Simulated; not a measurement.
input.yaml

```yaml
crystal:
  lattice:
    - [-1.416156141, 1.416156141, 1.416156141]
    - [1.416156141, -1.416156141, 1.416156141]
    - [1.416156141, 1.416156141, -1.416156141]
  atoms:
    - { symbol: Mn, position: [0.0, 0.0, 0.0] }
hamiltonian:
  xc: r2scan
  pseudopotentials:
    kind: paw
    paw:
      Mn: "pseudopotentials/Mn.paw"
basis:
  ecutwfc: 500
  fft_grid_basis: typed
kpoints:
  mp_grid: { grid: [18, 18, 18], shift: [0, 0, 0] }
magnetization:
  spin_polarized: false
scf:
  occupations: { method: fermi_dirac, width: 0.1 }
  lower_state_search: "off"
output:
  stress: true
  write_density: true
  write_potential: true
  elf: true
  volumetric_format: npy
```

Output

```
Engine: dft, x86_64-unknown-linux-gnu
Pseudopotentials: kind: paw
Pseudopotential: Mn, paw, valence charge 15, recommended cutoff 500 eV (meta_gga) 
Functional definition: r2SCAN
  parameter k0 = 0.174
  parameter k1 = 0.065
  parameter a1 = 4.9479
  exchange = r2scan_x(k0 = k0, k1 = k1, a1 = a1)
  correlation = r2scan_c
Crystal: 1 atoms, lattice volume = 11.360 Å³
Basis set: ecut = 500 eV, 321 PW (Γ), exchange–correlation on 72×72×72 points (64 copies of the dense FFT grid, shifted against one another)
Bands: 12, of which v1, the nominal top of the filled ones, is band 8 counted from 1 (7 counted from 0)
Symmetry: 48 space group operations
Space group: Im-3m (ITA 229), of the structure as read, at distance tolerance 2.2e-5 Å
k-points: 195 of 5832
Non-local potential: Mn, projectors of the file, l = 0: 3, l = 1: 2, l = 2: 3, l = 3: 1
PAW form: soft (Blöchl's): semilocal exchange-correlation on the pseudo side does not see the compensation charge
PAW frozen core: Mn, regenerated for the run's functional (the file was generated under x = pbe(κ = 0.804, μ = 0.2195149727645171), c = pbe(β = 0.06672455060314922))
PAW one-centre angular grid: Mn, 590 points (default); XC on 160 Gauss nodes
Initial density: superposition of atomic densities (neutral atoms: chi_scale 0, normalization atom), corrected by the library's trained network
Initial wavefunctions: pseudopotential atomic-orbital guess
Functional: x = r2scan, c = r2scan; τ floored in thin density (d = 2e-4 eV/Å³)
SCF iter   1: F=-3903.373619 eV  HF=-3903.360554 eV  |F-HF|=1.31e-2  |Δ(HF+E_count)|=         —  Δρ=2.04e-2  dr2=2.54e-2  dr2_τ=3.85e-2  ethr=1.77e-3  ⟨swp⟩=4.5  Hψ=12093  notcnv=0
SCF iter   2: F=-3903.382118 eV  HF=-3903.398395 eV  |F-HF|=1.63e-2  |Δ(HF+E_count)|=   3.78e-2  Δρ=1.81e-2  dr2=2.09e-2  dr2_τ=2.20e-4  ethr=1.69e-4  ⟨swp⟩=2.5  Hψ=6667  notcnv=0
SCF iter   3: F=-3903.394503 eV  HF=-3903.393705 eV  |F-HF|=7.98e-4  |Δ(HF+E_count)|=   4.69e-3  Δρ=6.29e-3  dr2=6.86e-4  dr2_τ=7.84e-5  ethr=1.39e-4  ⟨swp⟩=2.3  Hψ=4557  notcnv=0
SCF iter   4: F=-3903.394554 eV  HF=-3903.394725 eV  |F-HF|=1.71e-4  |Δ(HF+E_count)|=   1.02e-3  Δρ=2.22e-3  dr2=3.02e-4  dr2_τ=6.38e-6  ethr=4.57e-6  ⟨swp⟩=2.8  Hψ=4693  notcnv=0
SCF iter   5: F=-3903.394700 eV  HF=-3903.394712 eV  |F-HF|=1.19e-5  |Δ(HF+E_count)|=   1.28e-5  Δρ=5.46e-4  dr2=1.93e-5  dr2_τ=4.21e-7  ethr=2.01e-6  ⟨swp⟩=2.0  Hψ=3778  notcnv=0
SCF iter   6: F=-3903.394711 eV  HF=-3903.394711 eV  |F-HF|=1.83e-8  |Δ(HF+E_count)|=   3.86e-7  Δρ=2.43e-5  dr2=3.37e-8  dr2_τ=7.50e-9  ethr=6.67e-10  ⟨swp⟩=7.7  Hψ=16624  notcnv=0
SCF iter   7: F=-3903.394711 eV  HF=-3903.394711 eV  |F-HF|=4.70e-10  |Δ(HF+E_count)|=   3.53e-9  Δρ=3.56e-6  dr2=8.34e-10  dr2_τ=2.04e-11  ethr=2.25e-10  ⟨swp⟩=5.2  Hψ=12064  notcnv=0
SCF 1 converged in 7 iterations: F = -3903.394711 eV  dr2 = 8.34e-10
SCF converged after 7 iterations
Free energy (F): -3903.394711 eV
Harris-Foulkes:  -3903.394711 eV  (|F-HF|=4.70e-10)
Internal energy: -3903.327887 eV  (E = F + TS)
E sigma→0 (E₀):  -3903.361299 eV
Entropy (-TS):   -0.066824 eV (-66.824 meV/atom)
Fermi energy:    19.264395 eV
--- Per-component energies (eV) ---
  E_band       = -195.852831
  E_kinetic    = 306.292551
  E_local      = -1617.226444  (includes V_loc(G=0)·N_el)
  E_nonlocal   = 237.264028
  E_hartree    = 668.749841
  E_xc         = -111.151211
  E_vxc        = -163.812319  (∫ρ·V_xc dr)
  E_paw        = -1305.489483  (= ΣΔE_a)
  E_vpaw       = -307.107977  (= ΣTr[D̂ρ^β])
  E_aug_tail   = -0.000004  (compensation charges beyond the density's cutoff)
  E_vtau       = 11.239084  (kinetic-family band-sum trace: ∫τ·v_τ [+ j·A + Jᵃ·Aᵃ] dr)
  E_ewald      = -2081.484122
  E_core_change = -0.283043  (= ΣΔE_core)
  E_smearing   = -0.066824  (= −TS)
  E_closure    = -0.000000  (closes the sum)
  Σ components = -3903.394711   (vs F -3903.394711, Δ=0.00e0)
--- Stress (GPa, compression-positive) ---
      -19.676353       0.000000      -0.000000
       -0.000000     -19.676353      -0.000000
        0.000000       0.000000     -19.676353
  P = ⅓ Tr σ = -19.6764 GPa (-196.764 kbar)
--- Band table (eV; the first three rows and the last of 195) ---
  k-point 0: bands = ["-63.4923", "-30.5417", "-30.5417", "-30.5417", "10.2624", "17.5999", "17.5999", "17.5999", "19.7545", "19.7545", "43.3842", "43.3842"]
  k-point 1: bands = ["-63.4881", "-30.5624", "-30.5482", "-30.5417", "10.4010", "17.5531", "17.5934", "17.6841", "19.7027", "19.7578", "42.8257", "43.2883"]
  k-point 2: bands = ["-63.4762", "-30.6219", "-30.5672", "-30.5419", "10.8073", "17.4199", "17.5631", "17.9308", "19.5767", "19.7690", "41.3955", "42.8937"]
  k-point 194: bands = ["-63.2557", "-31.0090", "-31.0090", "-31.0090", "14.6862", "14.6862", "20.6202", "20.6202", "20.6202", "29.6960", "29.6960", "29.6960"]
```

Command:

```sh
dft run input.yaml --threads 1 --pin off --max-ram 3584MiB --backend cpu --events-out ev --progress --plain --runs-dir out
```

On 1 thread of Intel(R) Xeon(R) Platinum 8259CL CPU @ 2.50GHz (Skylake/Cascade Lake) (shared host) this took about 11 s of wall time and 8.7 s of CPU time.
